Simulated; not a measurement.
**BAs (GaSe sheet): a single-point run**

Wanted: a converged single-point run for BAs (GaSe sheet), and a check of what comes out. The structure is shown as the input types it.

Method: DFT, r2SCAN, all-electron LAPW, scalar-relativistic.

### Step 1. The starting structure

It takes space group P-6m2 (No. 187, hexagonal). The conventional cell has a = 3.541 Å, b = 3.541 Å, c = 19.201 Å, α = 90.00°, β = 90.00°, γ = 120.00°. B (site symmetry 3m) has 1 B at 1.81 Å as nearest neighbours. Around As (site symmetry 3m) lie 3 B at 2.16 Å.

Structure file:

```
B As
1.0
     3.54074    0.00000    0.00000
    -1.77037    3.06637    0.00000
     0.00000    0.00000   19.20100
B As
2 2
Direct
  0.33333 0.66667 0.54709
  0.33333 0.66667 0.45291
  0.66667 0.33333 0.58335
  0.66667 0.33333 0.41665
```

### Step 2. Running it

The input, input.yaml:

```yaml
crystal:
  lattice:
    - [3.5407373063, 0.0, 0.0]
    - [-1.7703686532, 3.0663684554, 0.0]
    - [0.0, 0.0, 19.201]
  atoms:
    - { symbol: B, position: [0.3333333333, 0.6666666667, 0.5470890805] }
    - { symbol: B, position: [0.3333333333, 0.6666666667, 0.4529109195] }
    - { symbol: As, position: [0.6666666667, 0.3333333333, 0.5833543784] }
    - { symbol: As, position: [0.6666666667, 0.3333333333, 0.4166456216] }
kpoints:
  mp_grid: { grid: [12, 12, 1] }
  band_path:
    path:
      - [0.0, 0.0, 0.0]
      - [0.5, 0.0, 0.0]
      - [0.3333333333, 0.3333333333, 0.0]
      - [0.0, 0.0, 0.0]
      - [0.0, 0.0, 0.5]
      - [0.5, 0.0, 0.5]
      - [0.3333333333, 0.3333333333, 0.5]
      - [0.0, 0.0, 0.5]
      - [0.5, 0.0, 0.5]
    npoints: 8
scf:
  occupations: { method: fermi_dirac, width: 0.02 }
  max_iter: 2
hamiltonian:
  xc: r2scan
  pseudopotentials: { kind: all_electron, lapw: { basis_error: 0.001 } }
output:
  forces: true
  stress: true
  eigenvalues: true
efield:
  axis: 3
  amplitude: 0
  dipole_correction: true
```

Started as:

```console
$ dft run input.yaml --threads 2 --pin off --max-ram 5120MiB --backend cpu --events-out ev --progress --plain --runs-dir out
```

What happens when this is run?

No self-consistency after 2 cycles. The density residual dr2 fell from 4.49 to 0.572 eV (threshold 1.0e-7) and was still falling. Its last energy is not a result.

Look at the input: scf.max_iter is 2. The limit on iterations ended the loop before it was done.

Fix: delete scf.max_iter (the default then holds).

Timing: of two timed runs behind this (inputs of 4 atoms; 1 unconverged or failed), the shorter lasted 9.1 s of wall time and the longer 62 s, on 2 threads of Arm Neoverse V2. The hosts were shared, so the times are rough. The program was a development build.
